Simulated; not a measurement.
Mo2W3: a bulk modulus from differences

The cell was found from a proposed guess, not taken from experiment.

Level of theory: DFT PBE, scalar-relativistic, plane waves, PAW. Cutoff 420 eV, Γ-centred 6×6×10 mesh (10-atom cell), Gaussian smearing of 0.10 eV, no spin polarisation.

```yaml
crystal:
  lattice:
    - [7.09161, 0.00000, 0.00000]
    - [0.00000, 7.09161, 0.00000]
    - [0.00000, 0.00000, 3.17969]
  atoms:
    - { symbol: Mo, position: [0.39979, 0.79968, 0.00000] }
    - { symbol: Mo, position: [0.60021, 0.20032, 0.00000] }
    - { symbol: Mo, position: [0.79968, 0.60021, 0.00000] }
    - { symbol: Mo, position: [0.20032, 0.39979, 0.00000] }
    - { symbol: W, position: [0.69942, 0.89998, 0.50000] }
    - { symbol: W, position: [0.00000, 0.00000, 0.00000] }
    - { symbol: W, position: [0.89998, 0.30058, 0.50000] }
    - { symbol: W, position: [0.10002, 0.69942, 0.50000] }
    - { symbol: W, position: [0.50000, 0.50000, 0.50000] }
    - { symbol: W, position: [0.30058, 0.10002, 0.50000] }
```

The cell was set to several volumes, with shape and atoms relaxed at each where symmetry leaves them free. Pressure is positive in compression, and energies count from the lowest row. No row has a gap on its mesh.

```tsv
row	V (Å³/atom)	P (GPa)	ΔE (meV/atom)
1	14.072	47.42	254.4
2	14.552	32.65	135.2
3	15.032	?	?
4	15.511	9.24	13.4
5	15.991	0.01	0.0
6	16.471	-7.89	12.1
7	16.950	-14.66	46.1
8	17.590	-22.18	120.1
```

Question: Find B = −V·ΔP/ΔV from rows 4 and 6 and from rows 1 and 2, and from the two its slope B′ and its value B0 at zero pressure.

Answer: Rows 4 and 6 give −(15.511 + 16.471)/2 × (-7.89 − (9.24))/(16.471 − 15.511) = 285.3 GPa at a mean pressure of 0.68 GPa. Rows 1 and 2 give −(14.072 + 14.552)/2 × (32.65 − (47.42))/(14.552 − 14.072) = 440.4 GPa at a mean pressure of 40.03 GPa. So B′ = (440.4 − 285.3)/(40.03 − (0.68)) = 3.94 and B0 = 285.3 − 3.94 × (0.68) = 282.6 GPa. A third-order Birch–Murnaghan fit to all the energies gives B0 = 284.0 GPa and B′ = 4.2.

Question: Estimate the pressure and energy of row 3.

Answer: From row 5, V0 = 15.991 × (1 + (0.01)/282.6) = 15.992 Å³/atom. Murnaghan's form P = (B0/B′)·[(V0/V)^B′ − 1] gives (282.6/3.94) × [(15.992/15.032)^3.94 − 1] = 19.81 GPa; the computed pressure is 20.03 GPa, so the estimate is off by -0.22 GPa. The work of compression from row 4, with the mean of the two pressures, gives ΔE = 13.4 + (19.81 + 9.24)/2 × (15.511 − 15.032)/160.2 × 1000 = 56.8 meV/atom (1 eV/Å³ = 160.2 GPa); the computed value is 56.8 meV/atom.

Spin–orbit coupling, which can matter for W, is left out. All volumes keep the k mesh of the relaxed cell. A later test with randomly moved atoms came back to the same energy, though modes that don't fit the test's cell weren't probed.

Wall-clock times with 10 atoms in the input, where recorded: PBE cell relaxation (2 runs), 89 s to 7.6 min each; PBE fixed-volume relaxation (7 runs), 4.6 to 6.6 min each. They ran on one thread of Intel Xeon at 2.5 GHz (Skylake/Cascade Lake). Launch command: `dft run input.yaml --threads 1 --pin off --max-ram 2560MiB --backend cpu --events-out ev --progress --plain --runs-dir out`. This isn't a like-for-like benchmark. The hosts were shared, so the times are rough. The program was a development build.
